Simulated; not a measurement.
## Calculated gradients and hyperfine constants around a point defect for AlN with Fe replacing Al

Defect: Fe replacing Al, neutral cell, 48 atoms; a supercell of AlN (wurtzite type, P6_3mc) built from a COD entry, with the ions relaxed around the defect (PBE).

```
CELL_PARAMETERS angstrom
9.33900 0.00000 0.00000
-3.11300 5.39187 0.00000
0.00000 0.00000 9.96200
ATOMIC_POSITIONS crystal
Fe 0.11077 0.33318 0.99986
Al 0.11111 0.33336 0.49844
Al 0.11036 0.83277 0.99997
Al 0.11082 0.83308 0.49958
Al 0.44504 0.33339 0.99978
Al 0.44481 0.33345 0.49962
Al 0.44600 0.83496 0.99960
Al 0.44501 0.83392 0.49964
Al 0.77754 0.33430 0.99982
Al 0.77756 0.33361 0.49957
Al 0.77679 0.83137 0.99968
Al 0.77743 0.83260 0.49957
Al 0.22301 0.16581 0.25054
Al 0.22230 0.16647 0.74811
Al 0.22317 0.66880 0.25044
Al 0.22244 0.66713 0.74816
Al 0.55574 0.16692 0.24955
Al 0.55568 0.16691 0.74987
Al 0.55526 0.66633 0.24960
Al 0.55560 0.66656 0.74961
Al 0.88728 0.16535 0.25050
Al 0.88854 0.16642 0.74794
Al 0.88894 0.66677 0.24968
Al 0.88879 0.66654 0.74939
N 0.11100 0.33323 0.19706
N 0.11109 0.33339 0.68972
N 0.11120 0.83339 0.19068
N 0.11048 0.83282 0.68995
N 0.44442 0.33317 0.19060
N 0.44483 0.33362 0.69021
N 0.44468 0.83366 0.19050
N 0.44509 0.83382 0.69033
N 0.77793 0.33358 0.19060
N 0.77762 0.33379 0.69012
N 0.77755 0.83297 0.19052
N 0.77759 0.83259 0.69019
N 0.22261 0.16622 0.44116
N 0.22537 0.16213 0.93833
N 0.22277 0.66781 0.44113
N 0.22591 0.67644 0.93840
N 0.55570 0.16686 0.44025
N 0.55644 0.16810 0.94071
N 0.55543 0.66648 0.44032
N 0.55491 0.66549 0.94054
N 0.88805 0.16596 0.44122
N 0.88157 0.16097 0.93821
N 0.88886 0.66669 0.44026
N 0.88893 0.66681 0.94044
```

Sites (sets of like atoms) are named by element and the number of their first atom in this list.

The defect sits at fractional position (0.1108, 0.3332, 0.9999).

Method: Kohn–Sham DFT, r2SCAN, plane waves and PAW, scalar-relativistic, collinear spin, 500 eV cutoff, Γ-centred 3×4×2 k-points, Fermi–Dirac smearing 0.01 eV. Start moments as typed (μB): 5 on each Fe, none on the rest. The program fits them to the shells of the files, so those used differ somewhat.

Conventions: |V_zz| ≥ |V_yy| ≥ |V_xx|, η = (V_xx − V_yy)/V_zz, C_Q = eQV_zz/h.

Moments used: Q(14N) = 20.44 mb; Q(27Al) = 146.6 mb. A dash for C_Q marks nuclei without such a moment.

A_iso = (2μ₀/3) g_e μB g_N μN ρ_s(0)/(2S h), the Fermi-contact part, from the all-electron spin density at the nucleus; none is given for heavy atoms that carry spin.

The last gradient column comes from a run on the pure host: its own cell of 4 atoms at the same lattice, r2SCAN, 12×12×7 k-points, ions relaxed with PBE. Small differences can come from the two k-meshes.

Question: What gradients do the nuclei at and around the defect feel?

Answer: The cell carries 5 unpaired electrons (S = 5/2).

```csv
site,atoms alike,distance (Å),V_zz (10²¹ V/m²),η,C_Q (MHz),V_zz (η) in the pure host,m (μB),A_iso (MHz)
Fe,1,0.00,1.16,0.05,–,Al 0.49 (0.00),3.59,-9.6 (57Fe)
N38,1,1.95,0.39,0.32,0.193,-0.028 (0.00),0.15,5.1 (14N)
N40,1,1.95,0.39,0.22,0.193,-0.028 (0.00),0.15,5.0 (14N)
N46,1,1.95,0.43,0.21,0.214,-0.028 (0.00),0.14,4.6 (14N)
N25,1,1.96,0.44,0.07,0.216,-0.028 (0.00),0.14,4.9 (14N)
Al21,1,3.08,0.53,0.12,1.89,0.49 (0.00),0.00,2.1 (27Al)
Al15,1,3.08,0.53,0.11,1.88,0.49 (0.00),0.00,2.1 (27Al)
Al13,1,3.08,0.52,0.11,1.86,0.49 (0.00),0.00,2.1 (27Al)
Al22,1,3.09,0.69,0.04,2.44,0.49 (0.00),0.00,3.1 (27Al)
Al16,1,3.09,0.65,0.05,2.30,0.49 (0.00),0.00,3.2 (27Al)
Al14,1,3.09,0.65,0.04,2.31,0.49 (0.00),0.00,3.2 (27Al)
N26,1,3.09,-0.043,0.61,-0.021,-0.028 (0.00),0.01,0.1 (14N)
Al8,1,5.88,0.44,0.05,1.55,0.49 (0.00),0.00,0.2 (27Al)
N41,1,6.47,0.041,0.64,0.020,-0.028 (0.00),0.00,0.0 (14N)
```

The nearest sites are listed, then the nearest (where missing) and the farthest of each element: 14 of 47 sites, with |V_zz| up to 0.61 on the others.

Against the pure host, among the host's own atoms, the gradient tensor moves most on N25 at 1.96 Å, by 0.46 along its most changed direction (V_zz from -0.028 to 0.44); on N41, the farthest listed (6.47 Å), it moves by 0.03.

The impurity has 4 N at 1.95–1.96 Å; also 1 N at 3.09 Å. Its isomer shift, from the density at the nucleus and a line fitted to measured compounds (rms miss 0.08 mm/s), is 0.06 mm/s against α-Fe, with ΔE_Q = 0.19 mm/s.

The defect repeats with the cell of 48 atoms, so it feels its images. Al8 and N41 lie about as near to a second image as to the first, so V_zz and η there (zeros too) aren't those beside a lone defect. The shape of the repeated cell lowers the symmetry of the defect's site from 3m to 1, so η and the spread among like neighbours partly reflect the cell. The program didn't check the stability of this electronic state in full, so a lower one may lie near. With these PAW files V_zz is typically within 2 to 3 % of all-electron values, but misses above 10 % occur on Al, Fe. Semilocal functionals spread defect spins too far and underestimate core polarisation. Measured constants also hold orbital terms, which on transition-metal ions can be as large as the contact part and opposite in sign. On Fe A_iso is a small difference of large parts, and can be wrong severalfold and even in sign.

Run times: of two timed runs behind this (inputs of 4 to 48 atoms), the shorter took 22 s of wall time and the longer 4.5 min, on 1 to 4 threads of Arm Neoverse N1 or Arm Neoverse V2. Launch command of the longer: `dft run input.yaml --threads 4 --pin off --max-ram 8192MiB --backend cpu --events-out ev --progress --plain --runs-dir out`. The machines were shared with other jobs. The program was a development build.
